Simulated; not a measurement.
## GdCl3 in the BiF3-type structure

Method: PBE, scalar-relativistic; collinear spin; PAW, 420 eV, 10×10×10 k-mesh, Gaussian smearing of 0.05 eV. The datasets are the program's generated set soft_2.

```
CELL_PARAMETERS angstrom
0.00000 3.49229 3.49229
3.49229 0.00000 3.49229
3.49229 3.49229 0.00000
ATOMIC_POSITIONS crystal
Gd 0.00000 0.00000 0.00000
Cl 0.50000 0.50000 0.50000
Cl 0.25000 0.25000 0.25000
Cl 0.75000 0.75000 0.75000
```

The start was a prototype's sites filled with these elements. The Crystallography Open Database lists the compound in space group P63/m, so this is a trial structure.

Magnetic state: ferromagnetic, site spin moments Gd 6.88 μB.

The cell is relaxed to zero pressure at this level.

The cell has space group Fm-3m (read at 0.01 Å). In it the stress is -0.02, -0.02, -0.02, 0.00, 0.00, 0.00 GPa and the largest force component 0.000 eV/Å. Each change below starts from this cell, without further relaxation. Stress is in GPa, positive in compression, in the order xx, yy, zz, yz, xz, xy; energies are counted from the cell above.

**Question.** What happens when atom 3 (Cl) is moved by 0.02 Å along z?

**Answer.** The energy changes by 0.9 meV per cell, and the force on it along the shift is -0.092 eV/Å (−F/u = 4.58 eV/Å²). Stress: -0.02, -0.02, -0.02, 0.00, 0.00, 0.20. The gap on the mesh goes from 0.74 eV to 0.72 eV.
| atom | Fx (eV/Å) | Fy | Fz |
| --- | --- | --- | --- |
| Gd1 | 0.000 | 0.000 | 0.012 |
| Cl2 | 0.000 | 0.000 | 0.054 |
| Cl3 | 0.000 | 0.000 | -0.092 |
| Cl4 | 0.000 | 0.000 | 0.025 |

**Question.** One atom was moved along a Cartesian axis, and these forces appeared. Which atom, and about how far?
| atom | Fx (eV/Å) | Fy | Fz |
| --- | --- | --- | --- |
| Gd1 | 0.000 | 0.000 | -0.277 |
| Cl2 | 0.000 | 0.000 | -0.369 |
| Cl3 | 0.000 | 0.000 | 0.323 |
| Cl4 | 0.000 | 0.000 | 0.323 |

**Answer.** Atom 2 (Cl) is moved by 0.12 Å along z; the energy changes by 22.0 meV per cell.

**Question.** A single strain component, atoms carried along, gave the stress 0.62, 0.62, 0.53, 0.00, 0.00, 0.00. Which component, and about how large?

**Answer.** An engineering strain of -1 % in zz; the energy changes by 1.3 meV per cell.

**Question.** A single strain component, atoms carried along, gave the stress -0.01, -0.02, -0.02, 0.37, 0.00, 0.00. Which component, and about how large?

**Answer.** An engineering strain of -1 % in yz; the energy changes by 1.0 meV per cell.

Semilocal functionals without a U place occupied f levels too high and empty ones too low, so gaps that touch them come out too small. No spin–orbit coupling, a notable omission for heavy elements. Site moments are of spin, integrated over atomic spheres. The moments were started parallel, and the real magnetic order may be another.

Run times: 5 timed runs behind this (inputs of 4 atoms) needed 28 to 63 s of wall time each (median 38 s), on 2 threads of Arm Neoverse V2. Launch command: `dft run input.yaml --threads 2 --pin off --max-ram 2662MiB --backend cpu --events-out ev --progress --plain --runs-dir out`. The hosts were shared with other jobs. The program was a development build.
